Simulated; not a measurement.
**Mo5W and its competing phases**

All numbers below come from an electronic-structure code, DFT PBE, scalar-relativistic, plane waves, PAW. Settings: cutoff 420 eV, Γ-centred meshes spaced at most about 0.3 Å⁻¹, and about 0.25 Å⁻¹ or finer for metals (2π included), Gaussian smearing. No spin polarisation.

Energies over the elements count from the elements' standard structures at the same level, with no fitted energy shifts.

Temperature and zero-point effects are left out. The k mesh leaves some 4 meV/atom of noise in the energy of each metallic cell. Spin–orbit coupling, which can matter for W, is left out.

The competitors are the elements and 1 reference phase of this chemical system (from databases or known types: MoW), relaxed at the same level; other known phases may be missing.

The candidate was reached from: Mo and W ordered on bcc sites.

```yaml
crystal:
  lattice:
    - [1.58253, -2.23948, 0.00000]
    - [1.58253, 2.23948, 0.00000]
    - [0.00000, 0.00000, 13.42621]
  atoms:
    - { symbol: Mo, position: [0.00000, 0.00000, 0.83263] }
    - { symbol: Mo, position: [0.50000, 0.50000, 0.66624] }
    - { symbol: Mo, position: [0.00000, 0.00000, 0.50000] }
    - { symbol: Mo, position: [0.50000, 0.50000, 0.33376] }
    - { symbol: Mo, position: [0.00000, 0.00000, 0.16737] }
    - { symbol: W, position: [0.50000, 0.50000, 0.00000] }
```

**Question.** Is it stable, and against what?

**Answer.** Too close to call. Its formation energy is 0.006 eV/atom. The lowest competing mixture at this composition is this:

| phase | space group | source | share of atoms | ΔE_f (eV/atom) |
| --- | --- | --- | --- | --- |
| Mo | - | element | 0.6667 | 0.000 |
| MoW | Cmmm (No. 65) | Materials Project | 0.3333 | -0.002 |

The mixture lies at -0.001 eV/atom, and the candidate lies level with it within the noise. The candidate matches no cell in the subsets of the Crystallography Open Database and the Materials Project at hand.
